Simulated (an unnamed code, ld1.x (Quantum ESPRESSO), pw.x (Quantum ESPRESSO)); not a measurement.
# Equation-of-state test of one PAW potential (potassium (K))

potassium, PAW, made with ld1.x (Quantum ESPRESSO) 7.5 (PBE, scalar-relativistic). Core [Ne], reference 3s2 3p6 3d0 4s0 4p1. Waves: 3s (bound): rcut 1.70, rcutus 2.00 bohr; 4s (bound, empty): rcut 1.70, rcutus 2.00 bohr; 3p (bound): rcut 2.00, rcutus 2.50 bohr; 4p (bound): rcut 2.00, rcutus 2.50 bohr; 3d (bound, empty): rcut 4.10, rcutus 4.30 bohr; 3d channel at 0.4 Ry: rcut 4.10, rcutus 4.30 bohr. Local part: all-electron potential smoothed inside 3.10 bohr (lloc = -1). Core correction: none. Augmentation charge: BESSEL, radius 1.35 bohr.

Crystal test: bcc K in pw.x 7.5, no spin, 9³ k-points, Fermi–Dirac smearing 0.01 Ry, cutoffs 40/320 Ry. The reference is all-electron LAPW (unnamed code) with the same functional, mesh and smearing; V0 and B0 come from Birch–Murnaghan fits to the pressures at five volumes. Errors are pseudo minus all-electron; Δ is the rms difference of the E(V) curves that follow from these fits, minima aligned, over ±6 % about the mean V0. Mesh and smearing are coarse, so the numbers serve the comparison and aren't converged zero-temperature values; the lattice is a test structure that the element need not adopt.

All-electron: a0 = 5.292 Å (V0 = 74.09 Å³/atom), B0 = 3.5 GPa.

Problem. How far does the potential miss the all-electron equation of state?

Solution. mean pressure error (GPa): -0.04; a0 (Å): 5.273; a0 error (%): -0.36; B0 error (%): +4.3; Δ (meV/atom): 0.6. Atomic configuration tests: test run stopped at test 4 of 7 (negative rho).

| V (Å³/atom) | P all-electron (GPa) | P pseudo (GPa) |
| --- | --- | --- |
| 70.599 | 0.19 | 0.15 |
| 72.457 | 0.08 | 0.04 |
| 74.315 | -0.01 | -0.05 |
| 76.173 | -0.09 | -0.13 |
| 78.031 | -0.16 | -0.20 |

Problem. At the middle volume, how do free energy and pressure move when the wave cutoff is lowered (ecutrho held at 320 Ry)?

Solution.

```json
{"cutoff (Ry)": "18", "shift of F (meV/atom)": "+47.8", "shift of P (GPa)": "-0.29"}
```

The 6 pw.x runs together took about 3.6 min on one core of a shared server CPU.
